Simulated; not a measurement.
**Quasiparticle levels of LiHO (distorted cell)**

The calculation used G0W0@PBE, full frequency by contour deformation, hard PAW set made for 700 eV, band sums completed.

Input files:

```yaml
crystal:
  lattice:
    - [0.0, 2.1375, 2.1375]
    - [2.1375, 0.0, 2.1375]
    - [2.1375, 2.1375, 0.0]
  atoms:
    - { symbol: Li, position: [0, 0, 0] }
    - { symbol: O, position: [0.5, 0.52, 0.49] }
    - { symbol: H, position: [0.62, 0.64, 0.61] }
basis:
  precision: f64
  xc_grid: 2
  ecutwfc: 700
  ecutrho_ratio: 4
kpoints:
  mp_grid: { grid: [3, 3, 3], shift: [0, 0, 0] }
hamiltonian:
  xc: pbe
  dispersion: none
  pseudopotentials:
    kind: paw
    paw:
      H: "pseudopotentials/H.paw"
      Li: "pseudopotentials/Li.paw"
      O: "pseudopotentials/O.paw"
magnetization:
  spin_polarized: false
scf:
  lower_state_search: "off"
  max_iter: 200
  occupations: { method: fixed }
  convergence: { dr2_threshold: "1e-10 eV" }
output: {}
gw:
  n_empty_bands: 52
  ecut_chi: 200
  ecutfock_ratio: 2
  qp_bands: [v1, c1]
  screening: { model: contour_deformation }
  band_sum: completed
```

Linearised quasiparticle energies, zero at the top filled Kohn-Sham level among these points. VB is the top filled band, CB the lowest empty one.

| k | band | ε_KS (eV) | Σx − Vxc (eV) | Σc (eV) | Z | ε_QP (eV) |
| --- | --- | --- | --- | --- | --- | --- |
| Γ | VB | 0.00 | -6.16 | 2.86 | 0.79 | -2.59 |
| Γ | CB | 5.84 | 5.26 | -4.14 | 0.84 | 6.78 |

The gap (direct at Γ) opens from 5.84 eV to 9.37 eV.

Electronic (ion-clamped) dielectric constant on this mesh, from the head of the inverse dielectric matrix: 2.7.

This ran on a trial build of the method. The cell is a model at fixed atoms and needn't be the relaxed known crystal. The mesh is coarse, so these are values at the stated settings, not converged ones. The response is still cut, so the gap isn't quite at its basis limit. The build that completes the sums treats q → 0 its own way, which shifts gaps on a coarse mesh by up to tenths of an eV. So coarse a mesh can screen too much or too little, which moves the G0W0 correction either way.
